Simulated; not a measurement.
**Relaxing Sn2Br**

These are results of an electronic-structure code, DFT PBE, scalar-relativistic, plane waves, PAW, not measurements. Cutoff 420 eV, Γ-centred k mesh, Gaussian smearing, no spin polarisation in the final step.

Sn2Br was placed on the sites of a reported ThCu2 cell (P6/mmm, No. 191), with Br in place of Th, Sn in place of Cu, at a guessed volume.

```
Sn Br
1.0
     4.86462    0.00000    0.00000
    -2.43231    4.21289    0.00000
     0.00000    0.00000    3.84049
Sn Br
2 1
Direct
  0.33333 0.66667 0.50000
  0.66667 0.33333 0.50000
  0.00000 0.00000 0.00000
```

Steps on the 6×6×4 mesh (3 atoms). 4 of 4 steps are shown, and the free energy counts from the last. Trial steps that were taken back and renewals of the plane-wave basis can be among the rows.

```csv
step,ΔF (meV/atom),V (Å³/atom),P (GPa)
1,91.7,26.24,7.59
2,3.0,29.13,1.06
3,0.5,29.65,0.25
4,0.0,29.65,0.24
```

Steps on the 12×12×12 mesh (3 atoms). 5 of 6 steps are shown, and the free energy counts from the last.

```
step  ΔF (meV/atom) V (Å³/atom) P (GPa)
   1            2.4        29.65     0.32
   2            1.2        29.81    -0.14
   3            0.6        29.67    -0.23
   4            0.0        29.27    -0.01
   6            0.0        29.19    -0.01
```

A final relaxation ran on a 12×12×12 mesh. The relaxed crystal, P6/mmm (No. 191):

Space group P6/mmm (No. 191). a = 5.203 Å, b = 5.203 Å, c = 3.736 Å, α = 90.00°, β = 90.00°, γ = 120.00°
```
atom site symmetry x y z
  Sn    2d      -6m2  0.3333  0.6667  0.5000
  Br    1a     6/mmm  0.0000  0.0000  0.0000
```

```json
{"Volume per atom": "29.19 Å³", "Density": "6.02 g/cm³", "Energy over the elements": "-0.05 eV/atom", "Gap on the 12×12×12 mesh": "0 eV (a metal)"}
```

Energies over the elements count from the elements' standard structures at the same level, with no empirical corrections.

The final run used a 12×12×12 mesh on its 3-atom cell and 0.10 eV smearing. The k mesh leaves about 4 meV/atom of noise in metals.

A structure relaxed within its symmetry needn't be a true minimum.

Cost: 3 runs of about 2.2 core-minutes in all, on Arm Neoverse V1 (shared hosts).